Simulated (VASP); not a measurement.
Wanted: the native input for a VASP 6.6.1 run.

* Task: relaxation of cell and atoms
* Functional: r2SCAN
* Dispersion: rVV10
* Potentials or basis: VASP PAW PBE potentials, release 64 (Cu, O)
* Cutoff: 600 eV
* k mesh: 10 × 10 × 10
* Occupations: gaussian, width 0.05 eV
* Spin: no spin polarisation
* Further INCAR settings: ALGO = Normal; EDIFF = 1e-06; IBRION = 2; EDIFFG = -0.01; NSW = 40; ISIF = 3

The structure of CuO lies in POSCAR:

```
CuO
1.0
    0.0000000000      2.3272527300      2.3272527300
    2.3272527300      0.0000000000      2.3272527300
    2.3272527300      2.3272527300      0.0000000000
Cu O
1 1
Direct
    0.0000000000      0.0000000000      0.0000000000
    0.2500000000      0.2500000000      0.2500000000
```

Measurements of this composition are mostly on another form, of space group No. 15.

The input as run:

INCAR

```
  PREC = Accurate
  ENCUT = 600
  EDIFF = 1E-6
  ISMEAR = 0
  SIGMA = 0.05
  LREAL = False
  LASPH = True
  NELM = 80
  ALGO = Normal
  ISIF = 3
  LWAVE = False
  LCHARG = False
  METAGGA = R2SCAN
  LMIXTAU = True
  LUSE_VDW = True
  IVDW_NL = 2
  BPARAM = 11.95
  CPARAM = 0.0093
  IBRION = 2
  NSW = 40
  EDIFFG = -0.01
```

KPOINTS

```
Automatic mesh
0
Gamma
  10 10 10
```

Potentials or basis: VASP PAW PBE potentials, release 64 (Cu, O).

Command:

```console
$ cat potpaw_PBE.64/Cu/POTCAR potpaw_PBE.64/O/POTCAR > POTCAR
$ mpirun -np 1 vasp_std > vasp.out
```

It gave:

* Relaxed volume: 11.05 Å³/atom
* Relaxed cell: a = 3.150 Å, b = 3.150 Å, c = 3.150 Å, α = 60.00°, β = 60.00°, γ = 60.00°
* Space group after relaxing (to 0.05 Å): F-43m (No. 216)
* Energy gained by relaxing: 87.0 meV/atom
* Ionic steps: 3
* Pressure after relaxing: -0.1 GPa
* Band gap on the k mesh: none (metal or under the smearing width)

Caveat: the PAW data sets were made with another functional, which shifts forces and pressure a little; an odd number of electrons without spin polarisation forces a metal; a magnetic or distorted state may lie lower; the run has no spin polarisation; semilocal functionals often make such compounds metallic where correlation or magnetic order opens a gap, which also shifts bond lengths.

Run time: 3.7 min on 1 thread of Intel(R) Xeon(R) Platinum 8488C (Sapphire Rapids), with other jobs on the host, peak memory 0.28 GiB.
